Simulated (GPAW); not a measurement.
# NbW (Fm-3m) in GPAW: further runs

The runs below take NbW through relaxation of cell and atoms, with BLYP+D3, BLYP+D3(BJ), BLYP+D3M(BJ), BLYP+D3(op), BLYP+D3(BJ)+ATM.

Program: GPAW 26.7.0. These are calculated values, not measurements. Logs are shortened: lines on timing, memory, paths and dates and some standing lists are left out, and cuts for length are marked. The log counts tension as positive stress, the text compression.

### Step 1. Starting point

Symmetry: Fm-3m, No. 225, cubic system. Conventional cell: a = 5.359 Å, b = 5.359 Å, c = 5.359 Å, α = 90.00°, β = 90.00°, γ = 90.00°. Nb (site symmetry m-3m) is surrounded by 6 W at 2.68 Å. W (site symmetry m-3m) has 6 Nb at 2.68 Å as nearest neighbours.

The cell was built by a generator and needn't be a form met in nature.

### Step 2. Relaxation of cell and atoms, BLYP+D3

run.py

```python
from ase import Atoms
from ase.calculators.mixing import SumCalculator
from ase.filters import FrechetCellFilter
from ase.io import write
from ase.optimize import BFGS
from dftd3.ase import DFTD3
from gpaw import GPAW, PW, setup_paths

setup_paths.insert(0, '.')

atoms = Atoms(['Nb', 'W'],
              cell=[[0.0, 2.67934, 2.67934],
                    [2.67934, 0.0, 2.67934],
                    [2.67934, 2.67934, 0.0]],
              scaled_positions=[[0.0, 0.0, 0.0],
                                [0.5, 0.5, 0.5]],
              pbc=True)

calc = GPAW(mode=PW(600),
            xc='BLYP',
            kpts={'size': (9, 9, 9), 'gamma': True},
            occupations={'name': 'fermi-dirac', 'width': 0.05},
            nbands=26,
            convergence={'density': 1e-05, 'forces': 0.0001},
            eigensolver='davidson',
            maxiter=150,
            txt='gpaw.txt')
atoms.calc = SumCalculator([calc, DFTD3(method='blyp', damping='d3zero')])
opt = BFGS(FrechetCellFilter(atoms), trajectory='relax.traj', logfile='-')
done = opt.run(fmax=0.02, steps=60)
calc.write('gs.gpw')
write('result.traj', atoms)
print('Converged:', done)
print('Cell:', atoms.cell.cellpar().round(4))
print('Volume:', round(atoms.get_volume(), 4))
print(atoms.get_scaled_positions().round(5))
```

Potentials or basis: PAW data sets generated in the run's folder for this functional, pw.

On the command line:

```console
$ gpaw-setup -f BLYP Nb W
$ OMP_NUM_THREADS=1 python run.py
```

gpaw.txt:

```text
__  _  _
 | _ |_)|_||  |
 |__||  | ||/\| - 26.7.0

Input parameters:
  mode=PW(ecut=600.0),
  convergence={'density': 1e-05, 'forces': 0.0001},
  eigensolver=Davidson(niter=2),
  kpts=MonkhorstPack(size=(9, 9, 9), gamma=True),
  maxiter=150,
  nbands=26,
  occupations=Occupations(name='fermi-dirac', width=0.05),
  xc=XC(name='BLYP')

Diagonalizing LCAO Hamiltonian
Converting LCAO to pw mode

               W

       Nb

Atoms  # Å, Bohr magnetons
|   | symbol |        x |        y |        z |    initial magnetic moments |
|---|--------|----------|----------|----------|-----------------------------|
| 0 |     Nb | 0.000000 | 0.000000 | 0.000000 | ( 0.0000,  0.0000,  0.0000) |
| 1 |      W | 2.679340 | 2.679340 | 2.679340 | ( 0.0000,  0.0000,  0.0000) |

Unit cell  # Å
| periodic |        x |        y |        z |  lengths |    angles |
|----------|----------|----------|----------|----------|-----------|
|      yes | 0.000000 | 2.679340 | 2.679340 | 3.789159 | 60.000000 |
|      yes | 2.679340 | 0.000000 | 2.679340 | 3.789159 | 60.000000 |
|      yes | 2.679340 | 2.679340 | 0.000000 | 3.789159 | 60.000000 |

Number of symmetries: 48
Symmetry operations  # r_c * U_cc + t_c -> r_c
|    | kind |            matrix            |
|----|------|------------------------------|
|  0 |  σ   |  1, 0, 0,  1, 0,-1,  1,-1, 0 |
|  1 |  C2  |  1, 0, 0,  1,-1, 0,  1, 0,-1 |
|  2 |  E   |  1, 0, 0,  0, 1, 0,  0, 0, 1 |
|  3 |  σ   |  1, 0, 0,  0, 0, 1,  0, 1, 0 |
|  4 |  C4  |  1, 0,-1,  1, 0, 0,  1,-1, 0 |
|  5 |  S6  |  1, 0,-1,  1,-1, 0,  1, 0, 0 |
|  6 |  σ   |  1, 0,-1,  0, 1,-1,  0, 0,-1 |
|  7 |  C3  |  1, 0,-1,  0, 0,-1,  0, 1,-1 |
|  8 |  S6  |  1,-1, 0,  1, 0, 0,  1, 0,-1 |
|  9 |  C4  |  1,-1, 0,  1, 0,-1,  1, 0, 0 |
| 10 |  C3  |  1,-1, 0,  0,-1, 1,  0,-1, 0 |
| 11 |  σ   |  1,-1, 0,  0,-1, 0,  0,-1, 1 |
| 12 |  σ   |  0, 1, 0,  1, 0, 0,  0, 0, 1 |
| 13 |  C4  |  0, 1, 0,  0, 1,-1, -1, 1, 0 |
[... 161 lines left out ...]
convergence criteria:
- Maximum integral of absolute [dens]ity change: 1e-05 electrons / valence electron
- Maximum change in the atomic [forces] across last 2 cycles: 0.0001 eV/Ang OR
Maximum error relative to the maximum force is below inf
- Maximum [total energy] change in last 3 cyles: 0.0005 eV / valence electron
- Maximum integral of absolute [eigenst]ate change: 4e-08 eV^2 / valence electron
maximum number of iterations: 150

SCF iterations
|iter     | |      energy | eigst |  dens |force |
|---------|-|-------------|-------|-------|------|
|iter:   1| |  -17.908933 | -0.12 |       |      |
|iter:   2| |  -17.587971 | -1.73 | -1.12 |      |
|iter:   3| |  -17.030125 | -1.75 | -1.21 |      |
|iter:   4| |  -17.020232 | -2.64 | -1.60 |      |
|iter:   5| |  -17.026147c| -3.06 | -1.86 |      |
|iter:   6| |  -17.028224c| -3.66 | -2.22 |      |
|iter:   7| |  -17.028054c| -4.88 | -2.97 |      |
|iter:   8| |  -17.028050c| -6.24 | -3.68 |      |
|iter:   9| |  -17.028050c| -7.49c| -4.34 |      |
|iter:  10| |  -17.028050c| -8.75c| -4.99 |      |
|iter:  11| |  -17.028050c| -9.97c| -5.58c|      |
|iter:  12| |  -17.028050c|-11.25c| -6.49c|-29.12c|

Converged in 12 steps
Energy contributions relative to reference atoms: (reference = -542717.772867)

Energy contributions:
  Kinetic:          10.400658
  Coulomb:         -14.335072
  Zero:             -0.094303
  External:          0.000000
  Xc:              -12.994592
  Entropy:          -0.009481
  Spinorbit:         0.000000
  ----------------------------
  Free energy:     -17.032790
  Extrapolated:    -17.028050
[... 38 lines left out ...]
Forces  # eV/Ang
|        x |        y |        z |
|----------|----------|----------|
|  0.00000 |  0.00000 |  0.00000 |  # Nb   0
| -0.00000 | -0.00000 | -0.00000 |  # W    1

Interpolating wave functions to new cell

               W

       Nb

Atoms  # Å, Bohr magnetons
|   | symbol |         x |         y |        z |    initial magnetic moments |
|---|--------|-----------|-----------|----------|-----------------------------|
| 0 |     Nb | -0.000000 | -0.000000 | 0.000000 | ( 0.0000,  0.0000,  0.0000) |
| 1 |      W |  2.674805 |  2.674805 | 2.674805 | ( 0.0000,  0.0000,  0.0000) |

Unit cell  # Å
| periodic |        x |        y |        z |  lengths |    angles |
|----------|----------|----------|----------|----------|-----------|
|      yes | 0.000000 | 2.674805 | 2.674805 | 3.782746 | 60.000000 |
|      yes | 2.674805 | 0.000000 | 2.674805 | 3.782746 | 60.000000 |
|      yes | 2.674805 | 2.674805 | 0.000000 | 3.782746 | 60.000000 |

Number of symmetries: 48
Symmetry operations  # r_c * U_cc + t_c -> r_c
|    | kind |            matrix            |
|----|------|------------------------------|
|  0 |  σ   |  1, 0, 0,  1, 0,-1,  1,-1, 0 |
|  1 |  C2  |  1, 0, 0,  1,-1, 0,  1, 0,-1 |
|  2 |  E   |  1, 0, 0,  0, 1, 0,  0, 0, 1 |
|  3 |  σ   |  1, 0, 0,  0, 0, 1,  0, 1, 0 |
|  4 |  C4  |  1, 0,-1,  1, 0, 0,  1,-1, 0 |
|  5 |  S6  |  1, 0,-1,  1,-1, 0,  1, 0, 0 |
|  6 |  σ   |  1, 0,-1,  0, 1,-1,  0, 0,-1 |
|  7 |  C3  |  1, 0,-1,  0, 0,-1,  0, 1,-1 |
|  8 |  S6  |  1,-1, 0,  1, 0, 0,  1, 0,-1 |
|  9 |  C4  |  1,-1, 0,  1, 0,-1,  1, 0, 0 |
| 10 |  C3  |  1,-1, 0,  0,-1, 1,  0,-1, 0 |
| 11 |  σ   |  1,-1, 0,  0,-1, 0,  0,-1, 1 |
| 12 |  σ   |  0, 1, 0,  1, 0, 0,  0, 0, 1 |
| 13 |  C4  |  0, 1, 0,  0, 1,-1, -1, 1, 0 |
[... 161 lines left out ...]
convergence criteria:
- Maximum integral of absolute [dens]ity change: 1e-05 electrons / valence electron
- Maximum change in the atomic [forces] across last 2 cycles: 0.0001 eV/Ang OR
Maximum error relative to the maximum force is below inf
- Maximum [total energy] change in last 3 cyles: 0.0005 eV / valence electron
- Maximum integral of absolute [eigenst]ate change: 4e-08 eV^2 / valence electron
maximum number of iterations: 150

SCF iterations
|iter     | |      energy | eigst |  dens |force |
|---------|-|-------------|-------|-------|------|
|iter:   1| |  -17.021422 |       |       |      |
|iter:   2| |  -17.021126 | -5.22 | -2.57 |      |
|iter:   3| |  -17.020128c| -3.95 | -2.60 |      |
|iter:   4| |  -17.020267c| -4.83 | -2.93 |      |
|iter:   5| |  -17.019921c| -5.43 | -2.82 |      |
|iter:   6| |  -17.019952c| -7.05 | -3.78 |      |
|iter:   7| |  -17.019959c| -7.40c| -4.16 |      |
|iter:   8| |  -17.019959c| -9.04c| -5.19c|      |
|iter:   9| |  -17.019960c|-10.22c| -5.48c|-28.81c|

Converged in 9 steps
Energy contributions relative to reference atoms: (reference = -542717.772867)

Energy contributions:
  Kinetic:          11.339695
  Coulomb:         -15.099790
  Zero:             -0.096276
  External:          0.000000
  Xc:              -13.158939
  Entropy:          -0.009301
  Spinorbit:         0.000000
  ----------------------------
  Free energy:     -17.024610
  Extrapolated:    -17.019960
[... 38 lines left out ...]
Forces  # eV/Ang
|        x |        y |        z |
|----------|----------|----------|
| -0.00000 | -0.00000 | -0.00000 |  # Nb   0
|  0.00000 |  0.00000 | -0.00000 |  # W    1

Interpolating wave functions to new cell

               W

       Nb

Atoms  # Å, Bohr magnetons
|   | symbol |         x |         y |         z |    initial magnetic moments |
|---|--------|-----------|-----------|-----------|-----------------------------|
| 0 |     Nb | -0.000000 | -0.000000 | -0.000000 | ( 0.0000,  0.0000,  0.0000) |
| 1 |      W |  2.667841 |  2.667841 |  2.667841 | ( 0.0000,  0.0000,  0.0000) |

Unit cell  # Å
| periodic |        x |        y |         z |  lengths |    angles |
|----------|----------|----------|-----------|----------|-----------|
|      yes | 0.000000 | 2.667841 |  2.667841 | 3.772897 | 60.000000 |
|      yes | 2.667841 | 0.000000 |  2.667841 | 3.772897 | 60.000000 |
|      yes | 2.667841 | 2.667841 | -0.000000 | 3.772897 | 60.000000 |

Number of symmetries: 48
Symmetry operations  # r_c * U_cc + t_c -> r_c
|    | kind |            matrix            |
|----|------|------------------------------|
|  0 |  σ   |  1, 0, 0,  1, 0,-1,  1,-1, 0 |
|  1 |  C2  |  1, 0, 0,  1,-1, 0,  1, 0,-1 |
|  2 |  E   |  1, 0, 0,  0, 1, 0,  0, 0, 1 |
|  3 |  σ   |  1, 0, 0,  0, 0, 1,  0, 1, 0 |
|  4 |  C4  |  1, 0,-1,  1, 0, 0,  1,-1, 0 |
|  5 |  S6  |  1, 0,-1,  1,-1, 0,  1, 0, 0 |
|  6 |  σ   |  1, 0,-1,  0, 1,-1,  0, 0,-1 |
|  7 |  C3  |  1, 0,-1,  0, 0,-1,  0, 1,-1 |
|  8 |  S6  |  1,-1, 0,  1, 0, 0,  1, 0,-1 |
|  9 |  C4  |  1,-1, 0,  1, 0,-1,  1, 0, 0 |
| 10 |  C3  |  1,-1, 0,  0,-1, 1,  0,-1, 0 |
| 11 |  σ   |  1,-1, 0,  0,-1, 0,  0,-1, 1 |
| 12 |  σ   |  0, 1, 0,  1, 0, 0,  0, 0, 1 |
| 13 |  C4  |  0, 1, 0,  0, 1,-1, -1, 1, 0 |
[... 161 lines left out ...]
convergence criteria:
- Maximum integral of absolute [dens]ity change: 1e-05 electrons / valence electron
- Maximum change in the atomic [forces] across last 2 cycles: 0.0001 eV/Ang OR
Maximum error relative to the maximum force is below inf
- Maximum [total energy] change in last 3 cyles: 0.0005 eV / valence electron
- Maximum integral of absolute [eigenst]ate change: 4e-08 eV^2 / valence electron
maximum number of iterations: 150

SCF iterations
|iter     | |      energy | eigst |  dens |force |
|---------|-|-------------|-------|-------|------|
|iter:   1| |  -17.008847 |       |       |      |
|iter:   2| |  -17.008156 | -4.84 | -2.39 |      |
|iter:   3| |  -17.005786c| -3.58 | -2.42 |      |
|iter:   4| |  -17.006073c| -4.51 | -2.77 |      |
|iter:   5| |  -17.005337c| -5.10 | -2.65 |      |
|iter:   6| |  -17.005412c| -6.67 | -3.59 |      |
|iter:   7| |  -17.005425c| -7.07 | -4.01 |      |
|iter:   8| |  -17.005425c| -8.71c| -5.02c|      |
|iter:   9| |  -17.005425c| -9.88c| -5.31c|-28.04c|

Converged in 9 steps
Energy contributions relative to reference atoms: (reference = -542717.772867)

Energy contributions:
  Kinetic:          12.802224
  Coulomb:         -16.290000
  Zero:             -0.099238
  External:          0.000000
  Xc:              -13.413898
  Entropy:          -0.009024
  Spinorbit:         0.000000
  ----------------------------
  Free energy:     -17.009937
  Extrapolated:    -17.005425
[... 38 lines left out ...]
Forces  # eV/Ang
|        x |        y |        z |
|----------|----------|----------|
|  0.00000 | -0.00000 | -0.00000 |  # Nb   0
| -0.00000 |  0.00000 |  0.00000 |  # W    1

# Writing to gs.gpw (mode='')
```

Wall time 52 s (1 thread of Intel Xeon Platinum 8488C (Sapphire Rapids), shared host); peak memory 0.23 GiB.

Results:

```
Free energy                            : -19.0849 eV
Relaxed volume                         : 18.99 Å³/atom
Relaxed cell                           : a = 3.773 Å, b = 3.773 Å, c = 3.773 Å, α = 60.00°, β = 60.00°, γ = 60.00°
Space group after relaxing (to 0.05 Å) : Fm-3m (No. 225)
Energy gained by relaxing              : 1.6 meV/atom
Ionic steps                            : 3
Pressure after relaxing                : 0.0 GPa
Band gap on the k mesh                 : none (metal or under the smearing width)
Dispersion energy per atom             : -1.037 eV
```

The path:
| step | energy change (eV) | largest force (eV/Å) | pressure (GPa) | volume (Å³) |
| --- | --- | --- | --- | --- |
| 1 | 0.0000 | 0.0000 | -1.98 | 38.47 |
| 2 | -0.0019 | 0.0000 | -1.20 | 38.27 |
| 3 | -0.0031 | 0.0000 | 0.02 | 37.98 |

Final structure:
```
CELL_PARAMETERS angstrom
0.00000 2.66784 2.66784
2.66784 0.00000 2.66784
2.66784 2.66784 0.00000
ATOMIC_POSITIONS crystal
Nb 0.00000 0.00000 0.00000
W 0.50000 0.50000 0.50000
```

Caveat: the real-space grid changes only in steps as the cell moves; pairwise dispersion overbinds metals, which lowers pressure and volume. The run has no spin-orbit coupling, so splittings on W are missing.

(Continued in part 2 of 2.)
